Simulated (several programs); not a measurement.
# What each method gives for TlBr (honeycomb monolayer)

A free-standing honeycomb monolayer of TlBr, relaxed with r2SCAN in the unnamed code, was computed with several methods. The sheet's in-plane cell has a = 4.360 Å, b = 4.360 Å (γ = 120.0°), and its outermost atoms lie 1.64 Å apart along the normal. Tl has 3 Br at 3.00 Å; Br has 3 Tl at 3.00 Å. Computed, not measured; no magnetism was allowed, and whether the structure is a known phase isn't checked.

```
CELL_PARAMETERS angstrom
4.36023 0.00000 0.00000
-2.18011 3.77607 0.00000
0.00000 0.00000 24.60000
ATOMIC_POSITIONS crystal
Tl 0.33333 0.66667 0.30009
Br 0.66667 0.33333 0.36658
```
Periodic in the plane only; c spans the vacuum.

Gaps and times are for a single point on this cell. Times are rough, from shared hosts (AMD EPYC 7R13 Processor; Arm Neoverse N1; NVIDIA H100 80GB HBM3), and each method has its own mesh and cell size. PM6 (MOPAC), PM7 (MOPAC), GFN1-xTB (tblite), GFN2-xTB (tblite) treat a cluster of cells at its zone centre, which samples few k points: where these miss a band edge, the gap comes out too large for that reason alone. Gaps from k meshes are read at a limited set of points (mesh, symmetry points, PBE's band edges), so each method's own least gap may be somewhat smaller. Force fields have no electrons; where one was fitted to this phase, its volume and modulus reflect the fit. xTB and the PM methods were fitted mostly to molecules, and can miss a solid's gap by electronvolts. Minimal bases can be far off for gaps. Times of the plane-wave ladder aren't listed, since it ran on unlike processors and cards. GLLB-SC's gap includes the derivative discontinuity. d marks a direct gap, i an indirect one (no mark: not told apart), a dash a value that wasn't computed or didn't pass its checks.

| method | kind | gap (eV) | atoms computed | processor time |
| --- | --- | --- | --- | --- |
| TlBr_msw.poly (LAMMPS) | force field | – | 2 | – |
| GFN1-xTB (tblite) | tight binding | 4.11 | cluster | – |
| GFN2-xTB (tblite) | tight binding | 6.36 | cluster | – |
| PM7 (MOPAC) | semi-empirical | 7.49 | cluster | – |
| PM6 (MOPAC) | semi-empirical | 5.63 | cluster | – |
| light PBE (260 eV and a coarse mesh) | light plane-wave | 3.07 i | 2 | 5.7 s |
| PBE/single zeta (GPAW) | small basis | 3.07 i | 2 | – |
| LDA | semilocal | 2.98 i | 2 | – |
| PBE+SOC | semilocal | 2.86 i | 2 | – |
| PBE | semilocal | 3.06 i | 2 | – |
| HSE06 | hybrid | 3.84 i | 2 | – |
| r2SCANh | hybrid | 4.11 i | 2 | – |
| r2SCAN | semilocal | 3.58 i | 2 | – |
| PBE0 | hybrid | 4.53 i | 2 | – |
| Hartree-Fock | exact exchange | 8.17 i | 2 | – |
| HSE06+SOC | hybrid | 3.65 i | 2 | – |
| GLLB-SC (GPAW) | model potential | 5.79 | 2 | – |

Against HSE06 (3.84 eV) and with closed or daggered gaps left aside, the nearest gap at the points sampled is that of HSE06+SOC (-0.19 eV) and the farthest that of Hartree-Fock (+4.33 eV). HSE06 is only a yardstick of convenience, and nearness to it can be luck.

Relaxed on its own, the cell leaves this structure with TlBr_msw.poly (LAMMPS), so no volume is listed.

Only the rows marked +SOC include spin-orbit coupling.
